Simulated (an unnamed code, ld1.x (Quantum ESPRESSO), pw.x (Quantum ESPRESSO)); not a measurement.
## chromium: does the TM potential hold in the solid?

* Element: Cr
* Generator: ld1.x (Quantum ESPRESSO) 7.5
* Type: norm-conserving Troullier–Martins (Kleinman–Bylander form)
* Functional: PBEsol
* Relativity: scalar-relativistic
* Frozen core: [Ar]
* Valence charge: 6
* Reference configuration: 3d5 4s0 4p0 (charge +1)
* Partial waves: 4s (bound, empty): rc 2.80 bohr; 4p (bound, empty): rc 2.45 bohr; 3d (bound): rc 1.90 bohr
* Local potential: the d channel
* Core correction: none

Crystal test: diamond Cr in pw.x 7.5, no spin, 9³ k-points, Fermi–Dirac smearing 0.01 Ry, cutoffs 100/400 Ry. The reference is all-electron LAPW (unnamed code) with the same functional, mesh and smearing; V0 and B0 come from Birch–Murnaghan fits to the pressures at five volumes. Errors are pseudo minus all-electron; Δ is the rms difference of the E(V) curves that follow from these fits, minima aligned, over ±6 % about the mean V0. Mesh and smearing are coarse, so the numbers serve the comparison and aren't converged zero-temperature values; the lattice is a test structure that the element need not adopt. Spin polarisation and strong correlation are left out, which matters for this element.

All-electron: a0 = 5.017 Å (V0 = 15.78 Å³/atom), B0 = 112.4 GPa.

Problem. How far does the potential miss the all-electron equation of state?

Solution. converged, but broken (pressure over 100 GPa off). The pressure does not cross zero within the volumes sampled, so no fit is given. The largest radius (2.80 bohr) exceeds half the bond length (2.05 bohr), so the spheres overlap, which is one possible source of error among others. Note: ghost states, extra bound levels that the all-electron valence spectrum of the same l lacks: s at -122.5 eV, p at -38.4 eV. A true bound ghost makes a file unfit for plane-wave use. Atomic configuration tests: 2 of 7 tests not solved or not reliable. A pressure error of this size marks a broken potential; the numbers have no physical meaning.

| V (Å³/atom) | P all-electron (GPa) | P pseudo (GPa) |
| --- | --- | --- |
| 14.994 | 6.37 | 115.03 |
| 15.388 | 3.00 | 107.61 |
| 15.783 | 0.01 | 100.73 |
| 16.178 | -2.64 | 94.38 |
| 16.572 | -4.99 | 88.44 |

Problem. At the middle volume, how do free energy and pressure move when the wave cutoff is lowered (ecutrho kept at four times it)?

Solution.

| cutoff (Ry) | shift of F (meV/atom) | shift of P (GPa) |
| --- | --- | --- |
| 45 | +1552.0 | -86.17 |
| 60 | +246.7 | -2.58 |
| 80 | +73.3 | -2.83 |

The run at the middle volume (35 k-points, 17 iterations) took about 72 s on one core of a shared host (Neoverse-V1, 64 threads, 251 GiB, load 40).
